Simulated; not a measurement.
Here is an unrelaxed guess for Si3GeO8.

```
Si Ge O
1.0
     4.66923    0.00000    0.00000
     0.00000    6.23075    0.00000
     0.00000    0.00000    4.72200
Si Ge O
3 1 8
Direct
  0.00000 0.00000 0.00000
  0.50000 0.75000 0.50000
  0.50000 0.25000 0.50000
  0.00000 0.50000 0.00000
  0.29200 0.00000 0.30400
  0.29200 0.50000 0.30400
  0.70800 0.00000 0.69600
  0.70800 0.50000 0.69600
  0.20800 0.75000 0.80400
  0.20800 0.25000 0.80400
  0.79200 0.75000 0.19600
  0.79200 0.25000 0.19600
```

Level of theory: DFT PBE, scalar-relativistic, plane waves, PAW. Plane waves to 420 eV, a k mesh through Γ of 4×4×4 on the computed 12-atom cell and Gaussian smearing (0.10 eV); no spin polarisation.

Formation energies are uncorrected and refer to the elements' standard structures at the same level (O₂ as a molecule).

**Question.** Estimate its pressure, forces and energy as it stands.

**Answer.** The pressure is -43.3 GPa (the mean over three directions, positive in compression), the largest force is 2.60 eV/Å, and the energy is −1.69 eV/atom against the elements. The shortest distance is 1.98 Å.

**Question.** How much does it gain on relaxing, and where does it end?

**Answer.** Relaxing gains about 0.63 eV/atom in 13 ionic steps and ends at −2.319 eV/atom on the finer mesh. The symmetry goes from P2/m (No. 10) to Cmmm (No. 65). The volume per atom shrinks by 26.2 %, from 11.4 to 8.4 Å³. The shortest distance goes from 1.98 Å (Ge–O and Si–O) to 1.77 Å (Si–O). Conventional cell: a = 6.050 Å, b = 6.102 Å, c = 5.494 Å. Around Si on a site of symmetry mmm lie 6 O at 1.77–1.87 Å; Ge is surrounded by 6 O at 1.87–1.92 Å; O on a site of symmetry m2m is surrounded by 3 Si at 1.79–1.87 Å; 3 more sites not described.

The last run used a 6×6×4 mesh (in the run's order of axes) for its 12-atom cell and Gaussian smearing of 0.02 eV. The relaxation can't lower the symmetry of the start. Symmetry constrained the relaxation, so the result can be a saddle point. Another cell of Si3GeO8 relaxed alike, in P-4, lies 157 meV/atom lower, so this cell isn't the stable form at this level.

Wall-clock times with 12 atoms in the input, where recorded: PBE single point, 13 s; PBE cell relaxation (3 runs), 59 s to 2.8 min each. They ran on one thread of Arm Neoverse V1. Launch command: `dft run input.yaml --threads 1 --pin off --max-ram 2560MiB --backend cpu --events-out ev --progress --plain --runs-dir out`. This isn't a like-for-like benchmark. The hosts were shared, so the times are rough. The program was a development build.
